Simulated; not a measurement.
# TiAs2 (CdI2-type structure)

Level of theory: DFT, PBE, scalar-relativistic, no spin polarisation; plane waves to 420 eV with PAW datasets, 12×12×6 k-mesh, Gaussian smearing of 0.05 eV. The datasets are the program's generated set soft_2.

```
CELL_PARAMETERS angstrom
3.19978 0.00000 0.00000
-1.59989 2.77109 0.00000
0.00000 0.00000 6.10747
ATOMIC_POSITIONS crystal
Ti 0.00000 0.00000 0.00000
As 0.33333 0.66667 0.30411
As 0.66667 0.33333 0.69589
```

The structure was built from a prototype; whether the compound forms in it isn't claimed.

The run above is the reference. The same cell was run again with other input settings; several of them aren't fit for production, so the rows show the settings' effect and aren't properties of the material.

| keys changed | outcome | ΔE (meV/atom) | P (GPa) | gap on the mesh (eV) | cell moment (μB) | largest force component (eV/Å) | SCF iterations | rough core-seconds | new warnings |
| --- | --- | --- | --- | --- | --- | --- | --- | --- | --- |
| none (reference) | converged | 0.0 | 0.0 | metal | – | 0.000 | – | – | – |
| crystal.symmetry: {"detect": false}; scf.occupations.method: "gaussian" → "fermi_dirac"; scf.occupations.width: 0.05 → 0.3 | converged | -5.1 | 1.3 | metal | – | 0.052 | 7 | 50 | – |
| kpoints.mp_grid.grid: [12, 12, 6] → [6, 6, 3]; scf.occupations.width: 0.05 → null; scf.occupations.method: "gaussian" → "tetrahedron" | converged | -5.3 | -0.2 | metal | – | 0.085 | 8 | 1.8 | band table not solved further; tetrahedron derivatives may miss energy slope |
| scf.convergence.dr2_threshold: 1e-09 | converged | 0.0 | 0.0 | metal | – | 0.000 | 9 | 8 | stress scf threshold loose |
| scf.algorithm: "direct_min" | converged | 0.0 | 0.0 | metal | – | 0.000 | 5 | 27 | – |

These changes also left energy (to 0.1 meV/atom), pressure, gap, moment and forces as in the reference: scf.initial_density.chi_scale: 0.3 | basis.xc_grid: 2.

ΔE is the energy with the smearing extrapolated to zero. It is left out where the change alters the Hamiltonian or the spin treatment. The varied runs start from atomic densities (corrected by the program's trained start where that serves), with the default search for lower states unless a row changes it.

**Question.** What happens with these changes: hamiltonian.pseudopotentials: {"kind": "nc"}; crystal.symmetry: {"detect": false}?

**Answer.** outcome converged, P (GPa) -0.8, gap on the mesh (eV) metal, largest force component (eV/Å) 0.249, SCF iterations 10, rough core-seconds 70, new warnings cutoff below recommended.

Changing scf.algorithm only steers the path to self-consistency, so the energy stays within 0.5 meV/atom.

Changing scf.initial_density.chi_scale only steers the path to self-consistency, so the energy stays within 0.5 meV/atom.

Other pseudopotential files need their own cutoff; where it is too low, pressure and moments show the cutoff and not the files.

1 further run (cut off, refused for memory, with changed atoms or starts, or in doubt) is left out.

Hardware for the timed runs behind this: 2 threads of Arm Neoverse V1. The hosts were shared, and the program was a development build.
